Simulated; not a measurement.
# Two states of NiI2

```yaml
crystal:
  lattice:
    - [7.74880, -0.00054, 0.00065]
    - [-3.87487, 6.73252, -0.00384]
    - [1.93767, 1.11850, 6.52684]
  atoms:
    - { symbol: Ni, position: [0.02130, 0.00057, 0.98529] }
    - { symbol: Ni, position: [0.98884, 0.48250, 0.00284] }
    - { symbol: Ni, position: [0.50483, 0.99039, 0.99923] }
    - { symbol: I, position: [0.49253, 0.48827, 0.01450] }
    - { symbol: I, position: [0.25471, 0.36252, 0.75066] }
    - { symbol: I, position: [0.23189, 0.85681, 0.75348] }
    - { symbol: I, position: [0.75324, 0.36940, 0.75266] }
    - { symbol: I, position: [0.73741, 0.88008, 0.74903] }
    - { symbol: I, position: [0.26168, 0.13244, 0.25586] }
    - { symbol: I, position: [0.23949, 0.63267, 0.25527] }
    - { symbol: Ni, position: [0.76157, 0.13719, 0.24376] }
    - { symbol: I, position: [0.72774, 0.61843, 0.26000] }
```

The numbers come from plane-wave PAW DFT: r2SCAN, 500 eV, 3×3×3 (shifted by 0.5, 0, 0.5 steps) k points, fermi-dirac occupations (width 0.1 eV). Nothing was relaxed. The cell carries a charge of +1 e on a uniform background.

State A: Ni1 up, Ni2 up, Ni3 down, Ni11 up (collinear spin). State B: Ni1 up, Ni2 up, Ni3 up, Ni11 up (collinear spin).

Q: Compare the two self-consistent states.

A: State B is lower by 8.2 meV an atom at zero smearing; in free energy at this smearing B lies -6.8 meV an atom from A. So small a gap isn't resolved on this mesh where a state is a metal.

```csv
state,free energy (meV/atom),largest moment in a small sphere (μB),net moment (μB/cell),gap on mesh (eV),pressure (GPa),largest force (eV/Å)
A,6.8,1.26,2.97,0.14,n/a,3.59
B,0.0,1.23,5.35,metal,n/a,3.48
```

Origin: a cell with a point defect, so it need not be a known compound. Caveats: the k mesh is coarse if the cell is a metal; atoms or cell far from equilibrium; charged cell with a uniform background; the gap is not wide against the smearing.

Time and hardware: two timed runs behind this (inputs of 12 atoms) needed 4.5 min of wall time each, on 2 threads (processor not recorded). The program was a development build.
